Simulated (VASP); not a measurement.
The system is GaF.

```
Ga F
1.0
     0.00000    2.57696    2.57696
     2.57696    0.00000    2.57696
     2.57696    2.57696    0.00000
Ga F
1 1
Direct
  0.25000 0.25000 0.25000
  0.00000 0.00000 0.00000
```

The cell was built by a generator and needn't be a form met in nature.

```yaml
Program: VASP 6.6.1
Task: relaxation of cell and atoms
Functional: RPBE
Dispersion: D3(BJ)
Potentials_or_basis: VASP PAW PBE potentials, release 64 (Ga_d, F)
Cutoff: 600 eV
k_mesh: 9 × 9 × 9
Occupations: fermi-dirac, width 0.05 eV
Spin: no spin polarisation
```

At the start: pressure 10.0 GPa; volume 17.11 Å³/atom.

Q: Where does the relaxation end?

A: Over 6 steps the energy falls by 341.9 meV/atom and the volume is 24.27 Å³/atom (+41.8 %); space group F-43m (No. 216, to 0.05 Å).

Step by step:
| step | energy change (eV) | largest force (eV/Å) | pressure (GPa) | volume (Å³) |
| --- | --- | --- | --- | --- |
| 1 | 0.0000 | 0.0000 | 10.00 | 34.23 |
| 2 | -0.3797 | 0.0000 | 16.83 | 39.79 |
| 3 | -0.2584 | 0.0000 | -7.55 | 60.05 |
| 4 | -0.6229 | 0.0000 | -5.72 | 51.21 |
| 5 | -0.5518 | 0.0000 | 8.26 | 45.26 |
| 6 | -0.6838 | 0.0000 | -0.08 | 48.54 |

Final structure:
```
CELL_PARAMETERS angstrom
0.00000 2.89521 2.89521
2.89521 0.00000 2.89521
2.89521 2.89521 0.00000
ATOMIC_POSITIONS crystal
Ga 0.25000 0.25000 0.25000
F 0.00000 0.00000 0.00000
```

Caveat: the volume moved by over 15 % at a fixed basis, so the end points are rough; the PAW data sets were made with another functional, which shifts forces and pressure a little.

The RPBE+D3(BJ) cell relaxation behind this (2 atoms in its input) took 2.4 min on one MPI rank of AMD EPYC 7R13 (Zen 3). Command: `mpirun -np 1 vasp_std > vasp.out`. The host was shared with other jobs.
